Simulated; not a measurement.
**KNbO3 (P4mm): other levels of theory at one geometry**

How much do the gap and the pressure of KNbO3 (P4mm) depend on spin–orbit coupling?

Computed with an electronic-structure code (DFT at several levels, plane waves, PAW, unless a step's input says otherwise).

## 1. Starting point

It takes space group P4mm (No. 99, tetragonal). Conventional cell: a = 3.993 Å, b = 3.993 Å, c = 4.224 Å, α = 90.00°, β = 90.00°, γ = 90.00°. Around K (site symmetry 4mm) lie 12 O at 2.80 to 3.01 Å. Nb (site symmetry 4mm) is surrounded by 5 O at 1.83 to 2.01 Å. O (site symmetry 4mm) has 1 Nb at 1.83 Å as nearest neighbours. O (site symmetry 2mm) is surrounded by 2 Nb at 2.01 Å and 2 K at 2.80 Å.

Coordinates:

```
K Nb O
1.0
     3.99256    0.00000    0.00000
     0.00000    3.99256    0.00000
     0.00000    0.00000    4.22397
K Nb O
1 1 3
Direct
  0.00000 0.00000 0.00857
  0.50000 0.50000 0.49092
  0.50000 0.50000 0.05685
  0.50000 0.00000 0.54283
  0.00000 0.50000 0.54283
```

An earlier run at PBE left this cell at 13.466 Å³/atom and -0.01 GPa (6×6×6 mesh), mesh gap 1.60 eV.

Levels to run: PBE+SOC. Hardware: 2 threads of Arm Neoverse V1, shared host.

## 2. PBE+SOC

input.yaml reads:

```yaml
crystal:
  lattice:
    - [3.992561802, 0.0, 0.0]
    - [0.0, 3.992561802, 0.0]
    - [0.0, 0.0, 4.2239749168]
  atoms:
    - { symbol: K, position: [0.0, 0.0, 0.0085653208] }
    - { symbol: Nb, position: [0.5, 0.5, 0.49092021] }
    - { symbol: O, position: [0.5, 0.5, 0.0568456374] }
    - { symbol: O, position: [0.5, 0.0, 0.5428344159] }
    - { symbol: O, position: [0.0, 0.5, 0.5428344159] }
basis:
  ecutwfc: 420
  ecutrho_ratio: 4
kpoints:
  mp_grid: { grid: [6, 6, 6] }
hamiltonian:
  xc: pbe
scf:
  occupations: { method: gaussian, width: 0.05 }
output:
  forces: true
  stress: true
  eigenvalues: true
  populations: true
  dos: { projected: true, de: 0.02 }
magnetization:
  noncollinear: true
  spin_orbit: true
```

On the command line:

```console
$ dft run input.yaml --threads 2 --pin off --max-ram 5120MiB --backend cpu --events-out ev --progress --plain --runs-dir out
```

The log of the run:

```text
Warning: RAYON_NUM_THREADS=2 ignored (pool sized by the plan → 2); use --threads N
Engine: dft, aarch64-unknown-linux-gnu
Pseudopotentials: kind: paw_fr
Pseudopotential: K, paw_fr, valence charge 9, recommended cutoff 420 eV (normal), K.paw#standard-fr
Pseudopotential: Nb, paw_fr, valence charge 13, recommended cutoff 420 eV (normal), Nb.paw#standard-fr
Pseudopotential: O, paw_fr, valence charge 6, recommended cutoff 420 eV (normal), O.paw#standard-fr
Functional definition: PBE
  parameter kappa = 0.804
  parameter beta = 0.06672455060314922
  exchange = pbe_x(kappa = kappa, mu = beta*pi^2/3)
  correlation = pbe_c(beta = beta)
non-collinear run that drives no moment, with spin-orbit: no starting moment large enough to seed its density (crystal.atoms[].spin), no starting occupations that ask for one, no magnetisation constraint and no magnetic field, so the semilocal B_xc is pinned to zero
Crystal: 5 atoms, lattice volume = 67.332 Å³
Basis set: ecut = 420 eV, 1303 PW (Γ), exchange–correlation on 54×54×60 points (8 copies of the dense FFT grid, shifted against one another)
Bands: 50, of which v1, the nominal top of the filled ones, is band 40 counted from 1 (39 counted from 0)
Symmetry: 8 space group operations + 8 with time reversal
Magnetic group: BNS 99.164 (UNI 824), of the structure as read, at distance tolerance 4.1e-5 Å
k-points: 40 of 216 (time reversal used)
Projection manifold: j_resolved (fully-relativistic pseudo-atomic orbitals)
Non-local potential: K, projectors of the file, l = 0: 3, l = 1: 4, l = 2: 4
Non-local potential: Nb, projectors of the file, l = 0: 3, l = 1: 4, l = 2: 4, l = 3: 2
Non-local potential: O, projectors of the file, l = 0: 2, l = 1: 4, l = 2: 2
PAW form: soft (Blöchl's): semilocal exchange-correlation on the pseudo side does not see the compensation charge
PAW one-centre angular grid: K, 110 points (default); XC on 64 Gauss nodes
PAW one-centre angular grid: Nb, 590 points (default); XC on 64 Gauss nodes
PAW one-centre angular grid: O, 110 points (default); XC on 64 Gauss nodes
Initial density: superposition of atomic densities (chi_scale 0.1, normalization cell, long waves kept (reshape's long-wave potential 0.00 eV rms))
Initial wavefunctions: pseudopotential atomic-orbital guess
Functional: x = pbe(κ = 0.804, μ = 0.2195149727645171), c = pbe(β = 0.06672455060314922)
SCF iter   1: F=—  HF=-7800.087450 eV  |F-HF|=—  |Δ(HF+E_count)|=         —  Δρ=7.45e-2  dr2=5.19e0  dr2_m=0.00e0 (ungated)  ethr=3.10e-3  |M|=0.00e0 ∫|m|=0.00e0 μB  |m|>n=0.0e0 m-floor=0.0e0 τ_xc=0.0e0  β_m=0.30  ⟨swp⟩=8.8  Hψ=10124  notcnv=0  defer=2
preconditioner: auto → Resta (q_TF=auto, 2.501 Å⁻¹)  ε∞=4.3  [insulator: Δε(μ)=3.198 eV  Ē_g=13.574 eV  σ=0.050 eV  W_gap=1.00  n_scr=18 (ndim 8)  ℏωp=24.8 eV  f_vac=0.000  D(μ)=0.00/eV (n_scr^D=0)  ε∞_Penn≈4.3]
spin=Noncollinear: Resta preconditioning applied to the charge; magnetization (m_x, m_y, m_z) channels mix plain (no charge-response kernel on spin).
SCF iter   2: F=—  HF=-7799.117445 eV  |F-HF|=—  |Δ(HF+E_count)|=   9.70e-1  Δρ=4.63e-2  dr2=1.69e0  dr2_m=0.00e0 (ungated)  ethr=3.10e-3  |M|=0.00e0 ∫|m|=0.00e0 μB  |m|>n=0.0e0 m-floor=0.0e0 τ_xc=0.0e0  β_m=0.45  ⟨swp⟩=3.0  Hψ=3607  notcnv=0  defer=148
SCF iter   3: F=—  HF=-7798.662833 eV  |F-HF|=—  |Δ(HF+E_count)|=   4.55e-1  Δρ=1.74e-2  dr2=2.21e-1  dr2_m=0.00e0 (ungated)  ethr=3.10e-3  |M|=0.00e0 ∫|m|=0.00e0 μB  |m|>n=0.0e0 m-floor=0.0e0 τ_xc=0.0e0  β_m=0.55  ⟨swp⟩=2.3  Hψ=3404  notcnv=0  defer=148
SCF iter   4: F=—  HF=-7798.616219 eV  |F-HF|=—  |Δ(HF+E_count)|=   4.66e-2  Δρ=5.69e-3  dr2=1.79e-2  dr2_m=0.00e0 (ungated)  ethr=5.53e-4  |M|=0.00e0 ∫|m|=0.00e0 μB  |m|>n=0.0e0 m-floor=0.0e0 τ_xc=0.0e0  β_m=0.78  ⟨swp⟩=2.5  Hψ=3786  notcnv=0  defer=130
SCF iter   5: F=—  HF=-7798.616791 eV  |F-HF|=—  |Δ(HF+E_count)|=   5.73e-4  Δρ=2.65e-3  dr2=4.08e-3  dr2_m=0.00e0 (ungated)  ethr=4.47e-5  |M|=0.00e0 ∫|m|=0.00e0 μB  |m|>n=0.0e0 m-floor=0.0e0 τ_xc=0.0e0  β_m=0.69  ⟨swp⟩=3.0  Hψ=3782  notcnv=0  defer=128
SCF iter   6: F=—  HF=-7798.616265 eV  |F-HF|=—  |Δ(HF+E_count)|=   5.26e-4  Δρ=9.97e-4  dr2=5.12e-4  dr2_m=0.00e0 (ungated)  ethr=1.02e-5  |M|=0.00e0 ∫|m|=0.00e0 μB  |m|>n=0.0e0 m-floor=0.0e0 τ_xc=0.0e0  β_m=0.72  ⟨swp⟩=2.0  Hψ=2962  notcnv=0  defer=128
SCF iter   7: F=—  HF=-7798.616330 eV  |F-HF|=—  |Δ(HF+E_count)|=   6.50e-5  Δρ=2.34e-4  dr2=3.21e-5  dr2_m=0.00e0 (ungated)  ethr=1.28e-6  |M|=0.00e0 ∫|m|=0.00e0 μB  |m|>n=0.0e0 m-floor=0.0e0 τ_xc=0.0e0  β_m=0.86  ⟨swp⟩=2.1  Hψ=2652  notcnv=0  defer=128
SCF iter   8: F=—  HF=-7798.616346 eV  |F-HF|=—  |Δ(HF+E_count)|=   1.61e-5  Δρ=3.57e-5  dr2=6.95e-7  dr2_m=0.00e0 (ungated)  ethr=8.03e-8  |M|=0.00e0 ∫|m|=0.00e0 μB  |m|>n=0.0e0 m-floor=0.0e0 τ_xc=0.0e0  β_m=0.93  ⟨swp⟩=2.4  Hψ=3166  notcnv=0  defer=128
SCF iter   9: F=-7798.616347 eV  HF=-7798.616347 eV  |F-HF|=1.36e-8  |Δ(HF+E_count)|=   8.77e-7  Δρ=7.39e-6  dr2=5.24e-8  dr2_m=0.00e0 (ungated)  ethr=2.50e-10  |M|=0.00e0 ∫|m|=0.00e0 μB  |m|>n=0.0e0 m-floor=0.0e0 τ_xc=0.0e0  ⟨swp⟩=15.0  Hψ=9724  notcnv=0
SCF 1 converged in 9 iterations: F = -7798.616347 eV  dr2 = 5.24e-8
SCF converged after 9 iterations
Magnetization: |M| = 0.0000 μB,  M = (+0.0000, +0.0000, +0.0000) μB
Absolute magnetization: 0.0000 μB (∫|m|)
  site 0: m = (+0.0000, +0.0000, +0.0000) μB, |m| = 0.0000 μB  (R = 1.16 Å)
  site 1: m = (+0.0000, +0.0000, +0.0000) μB, |m| = 0.0000 μB  (R = 0.76 Å)
  site 2: m = (+0.0000, +0.0000, +0.0000) μB, |m| = 0.0000 μB  (R = 0.76 Å)
  site 3: m = (+0.0000, +0.0000, +0.0000) μB, |m| = 0.0000 μB  (R = 0.83 Å)
  site 4: m = (+0.0000, +0.0000, +0.0000) μB, |m| = 0.0000 μB  (R = 0.83 Å)
Free energy (F): -7798.616347 eV
Harris-Foulkes:  -7798.616347 eV  (|F-HF|=1.36e-8)
Internal energy: -7798.616347 eV  (E = F + TS)
E sigma→0 (E₀):  -7798.616347 eV
Fermi energy:    8.691422 eV
--- Per-component energies (eV) ---
  E_band       = -246.925694
  E_kinetic    = 1173.275047
  E_local      = -2471.103169  (includes V_loc(G=0)·N_el)
  E_nonlocal   = 270.747033
  E_hartree    = 841.401413
  E_xc         = -533.176660
  E_vxc        = -661.606305  (∫ρ·V_xc dr)
  E_paw        = -4328.321272  (= ΣΔE_a)
  E_vpaw       = -241.045114  (= ΣTr[D̂ρ^β])
  E_aug_tail   = 0.007327  (compensation charges beyond the density's cutoff)
  E_ewald      = -2751.446066
  E_smearing   = -0.000000  (= −TS)
  E_closure    = -0.000000  (closes the sum)
  Σ components = -7798.616347   (vs F -7798.616347, Δ=0.00e0)
--- Forces (eV/Å), atoms counted from 1 ---
  atom   1  K      0.00000000     0.00000000    -0.00009274
  atom   2  Nb     0.00000000     0.00000000    -0.00036653
  atom   3  O      0.00000000     0.00000000     0.00031250
  atom   4  O     -0.00000000    -0.00000000     0.00010179
  atom   5  O      0.00000000     0.00000000     0.00010179
  max |Σ_I F_I| component: 5.68e-5 eV/Å
--- Stress (GPa, compression-positive) ---
       -0.018398       0.000000       0.000000
        0.000000      -0.018398       0.000000
        0.000000       0.000000      -0.011086
  P = ⅓ Tr σ = -0.0160 GPa (-0.160 kbar)
--- Band table (eV; the first three rows and the last of 40) ---
  k-point 0: bands = ["-47.0180", "-47.0180", "-24.5819", "-24.5819", "-22.5581", "-22.5581", "-22.4216", "-22.4216", "-19.6791", "-19.6791", "-9.2653", "-9.2653", "-8.8433", "-8.8433", "-8.7521", "-8.7521", "-3.3831", "-3.3831", "-3.1295", "-3.1295", "-3.1106", "-3.1106", "5.4023", "5.4023", "5.5818", "5.5818", "5.6290", "5.6290", "5.9417", "5.9417", "5.9749", "5.9749", "6.4426", "6.4426", "6.6036", "6.6036", "6.9930", "6.9930", "7.0300", "7.0300", "9.4885", "9.4885", "10.5062", "10.5062", "10.5852", "10.5852", "13.2934", "13.2934", "13.3654", "13.3654"]
  k-point 1: bands = ["-47.0178", "-47.0178", "-24.5866", "-24.5866", "-22.5705", "-22.5705", "-22.4210", "-22.4210", "-19.6748", "-19.6748", "-9.2451", "-9.2451", "-8.8400", "-8.8400", "-8.6445", "-8.6445", "-3.3680", "-3.3680", "-3.1063", "-3.1063", "-3.1060", "-3.1060", "4.7799", "4.7799", "5.3307", "5.3307", "5.4136", "5.4136", "5.9192", "5.9192", "5.9852", "5.9852", "6.2783", "6.2783", "6.5200", "6.5200", "7.0064", "7.0064", "7.0516", "7.0516", "9.5079", "9.5079", "10.8529", "10.8529", "10.9315", "10.9315", "13.3743", "13.3743", "14.0944", "14.0944"]
  k-point 2: bands = ["-47.0173", "-47.0173", "-24.5961", "-24.5961", "-22.5949", "-22.5949", "-22.4197", "-22.4197", "-19.6664", "-19.6664", "-9.2430", "-9.2430", "-8.8335", "-8.8335", "-8.3718", "-8.3718", "-3.3418", "-3.3418", "-3.0977", "-3.0977", "-3.0539", "-3.0539", "3.5970", "3.5970", "5.0336", "5.0336", "5.0929", "5.0929", "5.8572", "5.8572", "5.9487", "5.9487", "6.0081", "6.0081", "6.3626", "6.3626", "7.0181", "7.0181", "7.0761", "7.0761", "9.5469", "9.5469", "11.5548", "11.5548", "11.6356", "11.6356", "13.3890", "13.3890", "15.1493", "15.1493"]
  k-point 39: bands = ["-47.0129", "-47.0129", "-24.6568", "-24.6568", "-22.6496", "-22.6496", "-22.5634", "-22.5634", "-19.6365", "-19.6365", "-8.2202", "-8.2202", "-7.9787", "-7.9787", "-7.8972", "-7.8972", "-3.5708", "-3.5708", "-3.3401", "-3.3401", "-3.3003", "-3.3003", "2.6699", "2.6699", "2.9877", "2.9877", "3.5060", "3.5060", "3.8949", "3.8949", "4.0904", "4.0904", "4.0985", "4.0985", "7.4914", "7.4914", "7.5036", "7.5036", "7.8943", "7.8943", "12.8017", "12.8017", "12.8633", "12.8633", "13.0369", "13.0369", "16.0322", "16.0322", "16.5349", "16.5349"]
--- Löwdin populations: 5 sites ---
  site symbol       q [e]
     0      K      8.1951
     1     Nb     11.5287
     2      O      6.6566
     3      O      6.7076
     4      O      6.7076
  spilling = 0.005107 (of n_electrons = 40.000000)
```

Run time: 32 s. Hardware: 2 threads of Arm Neoverse V1, shared host; peak memory 0.61 GiB.

Read off: volume 13.466 Å³/atom, pressure -0.02 GPa, mesh gap 1.59 eV.

States per cell in windows of 1 eV (zero at the valence-band top), total and by projection:

```
from  to  total  O 2p  Nb 4d
  -7  -6   0.00  0.00   0.00
  -6  -5   0.36  0.22   0.12
  -5  -4   2.66  1.76   0.72
  -4  -3   4.37  3.06   1.09
  -3  -2   3.81  3.06   0.57
  -2  -1   4.68  4.36   0.13
  -1   0   2.11  2.06   0.01
   0   1   0.00  0.00   0.00
   1   2   0.04  0.00   0.04
   2   3   0.88  0.16   0.68
   3   4   2.76  0.72   1.90
   4   5   2.31  0.70   1.40
```

The projection uses the shells of the potentials' files: it has no valence p orbitals on Nb, so such weight is missing from the shares.

## 3. All levels side by side

| level | mesh | gap on the mesh (eV) | pressure (GPa) | time |
| --- | --- | --- | --- | --- |
| PBE | 6×6×6 | 1.60 | 0.0 | 46 s* |
| PBE+SOC | 6×6×6 | 1.59 | 0.0 | 32 s* |

Times are on 2 threads of Arm Neoverse V1, shared host. * Includes bands or densities of states.

The gap hardly moves. Spin–orbit coupling alone moves the gap by -0.00 eV. Total energies of different levels have different zeros and can't be compared.

These are semilocal Kohn-Sham gaps, which aren't the measured quantity. Such gaps usually fall short of the measured ones.
